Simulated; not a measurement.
# Forms of ScSiTe₃: one energy to predict

The calculation used DFT PBE, scalar-relativistic, plane waves, PAW. All cells share a 420 eV cutoff and Γ-centred k meshes spaced at most about 0.3 Å⁻¹ (about 0.25 or finer for metals, 2π included). No spin polarisation.

Temperature and zero-point effects are left out. Rows are sorted by volume; energies count from the lowest form computed. Coordination counts Te atoms around Sc and Si (those within 1.25 times the shortest such distance or 1.15 times the sum of covalent radii; a plus sign parts nearer from farther groups; the shortest distance is added where it is long for a bond).

```
row                          form    source  atoms             coordination  V (Å³/atom)  gap on mesh (eV)  ΔE (meV/atom)
  1  cubic perovskite type, Pm-3m  invented      5   Sc 12 from 3.7 Å, Si 6         28.8                 0              ?
  2                           R3m  invented      5               Sc 3, Si 3         29.5                 0            152
  3                          Cmmm  invented      5  Sc 2, Si 4+4 from 3.3 Å         33.0                 0            417
  4  cubic perovskite type, Pm-3m  invented      5   Sc 6, Si 12 from 3.9 Å         33.4                 0            402
  5                          P4mm  invented      5             Sc 4, Si 1+4         36.5                 0              0
```

The cell of row 1:

Space group Pm-3m (No. 221). a = 5.240 Å, b = 5.240 Å, c = 5.240 Å, α = 90.00°, β = 90.00°, γ = 90.00°
```
atom  site  symmetry       x       y       z
  Sc    1a      m-3m  0.0000  0.0000  0.0000
  Si    1b      m-3m  0.5000  0.5000  0.5000
  Te    3c    4/mm.m  0.0000  0.5000  0.5000
```

Problem. Estimate the missing energy, and say where the row ranks.

Solution. 0.30 eV/atom, which puts it above row 2 and below row 4. Counting Te atoms around Sc and Si, row 1 has Sc 12 from 3.7 Å, Si 6 and the lowest form (row 5) has Sc 4, Si 1+4.

An observed structure of this formula, if there is one, may be missing.

Weakly bound directions are ill-defined at this level, which has no dispersion term (P4mm), and this can change margins and order among such cells. Spin–orbit coupling, which can matter for Te, is left out. Cells relaxed within their symmetry can be saddle points. Some candidate types were left out of the draw beforehand, so a known form may be missing.
